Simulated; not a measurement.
LaB6 with hamiltonian.xc, scf.occupations.method, scf.occupations.width, kpoints.mp_grid.grid changed

Level of theory: PBEsol, no spin polarisation, scalar-relativistic; plane waves to 420 eV (PAW set soft_2), k-mesh 4×4×4 shifted by half a step. These are the settings of the reference run.

Cell:

```
cell
1.0
    -4.1296    4.1296    4.1296
     4.1296   -4.1296    4.1296
     4.1296    4.1296   -4.1296
La B
4 24
Direct
  0.5000 0.0000 0.5000
  0.0000 0.5000 0.5000
  0.0000 0.0000 0.0000
  0.5000 0.5000 0.0000
  0.5000 0.3498 0.3498
  0.0000 0.8498 0.3498
  0.0000 0.3498 0.8498
  0.5000 0.8498 0.8498
  0.5000 0.6502 0.6502
  0.0000 0.1502 0.6502
  0.0000 0.6502 0.1502
  0.5000 0.1502 0.1502
  0.3498 0.3498 0.5000
  0.8498 0.8498 0.5000
  0.8498 0.3498 0.0000
  0.3498 0.8498 0.0000
  0.6502 0.6502 0.5000
  0.1502 0.1502 0.5000
  0.1502 0.6502 0.0000
  0.6502 0.1502 0.0000
  0.3498 0.5000 0.3498
  0.8498 0.0000 0.3498
  0.8498 0.5000 0.8498
  0.3498 0.0000 0.8498
  0.6502 0.5000 0.6502
  0.1502 0.0000 0.6502
  0.1502 0.5000 0.1502
  0.6502 0.0000 0.1502
```

The reference run of this cell is solved again as a single point with these keys changed:

| key | reference run | changed run |
| --- | --- | --- |
| hamiltonian.xc | pbesol | rpbe |
| scf.occupations.method | gaussian | methfessel_paxton |
| scf.occupations.width | 0.05 | 0.005 |
| kpoints.mp_grid.grid | [4, 4, 4] | [3, 3, 3] |

Q: How does the changed run end?

A: 

```
            quantity  reference run  changed run
      pressure (GPa)            0.0          6.6
largest force (eV/Å)           0.02         0.12
gap on the mesh (eV)           0.00         0.00
```

The Hamiltonian isn't the same, so energies aren't compared. It took 7 iterations from the trained starting density.

Caveats: a single point, atoms not relaxed again.

Timing: 4 timed runs behind this (inputs of 7 to 28 atoms) needed 1.9 to 2.6 s of wall time each, on 8 threads of Arm Neoverse V1. Among them: PBEsol single point (28 atoms), 2.2 s; PBEsol cell relaxation (2 runs, 7 atoms), 2.4 to 2.6 s each. Launch command: `dft run input.yaml --threads 8 --pin off --max-ram 14336MiB --backend cpu --events-out ev --progress --plain --runs-dir out`. The times give a sense of scale, and aren't a controlled comparison. The hosts were shared with other jobs. The program was a development build.
